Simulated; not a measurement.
Method: DFT PBE, scalar-relativistic, plane waves, PAW. Settings: cutoff 420 eV, Γ-centred meshes spaced at most about 0.3 Å⁻¹, and about 0.25 Å⁻¹ or finer for metals (2π included), Gaussian smearing. No spin polarisation.

These are static total energies at zero pressure.

Compare these two cells of CaSi2N3, each relaxed at this level.

A. Space group P6/mmm (No. 191), hexagonal, a = 5.201 Å, c = 2.605 Å. Around Ca lie 2 Ca at 2.60 Å, 12 N at 2.91 Å and 6 Si at 3.00 Å; around Si lie 6 N at 1.99 Å, 2 Si at 2.60 Å, 3 Si at 3.00 Å and 3 Ca at 3.00 Å; around N lie 4 Si at 1.99 Å, 6 N at 2.60 Å and 4 Ca at 2.91 Å.

B. Space group P6/mmm (No. 191), hexagonal, a = 5.657 Å, c = 4.058 Å. Ca is surrounded by 6 N at 2.83 Å and 6 Si at 3.27 Å; Si is surrounded by 3 N at 1.63 Å, 3 Ca at 3.27 Å and 3 Si at 3.27 Å; N is surrounded by 2 Si at 1.63 Å, 2 Ca at 2.83 Å and 4 N at 2.83 Å.

Question: Which is lower in energy, and by how much?

Answer: B is lower, by 0.59 eV/atom. A has space group P6/mmm (No. 191), 10.2 Å³/atom and no gap on its mesh; B has space group P6/mmm (No. 191), 18.7 Å³/atom and no gap. The shortest distance is 1.99 Å (Si–N) in A and 1.63 Å (Si–N) in B. The lower one is the more open, so pressure narrows the difference. Both come from invented guesses.

In P6/mmm at 10.2 Å³/atom, P6/mmm at 18.7 Å³/atom an odd number of electrons in the primitive cell allows no gap without spin; a larger cell or a magnetic state could open one. A magnetic state wasn't ruled out in cells without spin, among them P6/mmm at 10.2 Å³/atom, P6/mmm at 18.7 Å³/atom. Cells relaxed within their symmetry can be saddle points.
